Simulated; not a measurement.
## Two states of FeO

```yaml
crystal:
  lattice:
    - [4.29824, 2.14912, 2.14912]
    - [2.14912, 4.29824, 2.14912]
    - [2.14912, 2.14912, 4.29824]
  atoms:
    - { symbol: Fe, position: [0.00000, 0.00000, 0.00000] }
    - { symbol: Fe, position: [0.50000, 0.50000, 0.50000] }
    - { symbol: O, position: [0.25000, 0.25000, 0.25000] }
    - { symbol: O, position: [0.75000, 0.75000, 0.75000] }
```

Method: PBE, with U_eff = 6.92 eV on Fe d (all-electron-ortho-atomic projectors); PAW, plane waves to 420 eV, 7×7×7 Γ-centred mesh, fermi-dirac occupations (width 0.0177 eV), atoms fixed.

State A: Fe1 up, Fe2 down (collinear spin). State B: Fe1 up, Fe2 up (collinear spin).

Q: Which state is lower, and how do they differ?

A: State A is lower by 17.4 meV an atom at zero smearing.

```
state  free energy (meV/atom)  largest moment in a small sphere (μB)  net moment (μB/cell)  gap on mesh (eV)  pressure (GPa)  largest force (eV/Å)
    A                     0.0                                   3.48                  0.00              2.60            17.3                  0.28
    B                    17.4                                   3.51                  8.00              1.33            18.7                  0.32
```

Origin: a known structure type with other elements, at an estimated volume, so it need not be a known compound. Caveats: atoms or cell far from equilibrium; gaps of Fe, Co and Ni magnets come out low on these datasets; the state breaks the symmetry of the cell; an odd or shifted mesh can miss the band edges, so this level's true gap may be smaller.

Time and hardware: of two timed runs behind this (inputs of 4 atoms), the shorter took 50 s of wall time and the longer 54 s, on one thread (processor not recorded). The program was a development build.
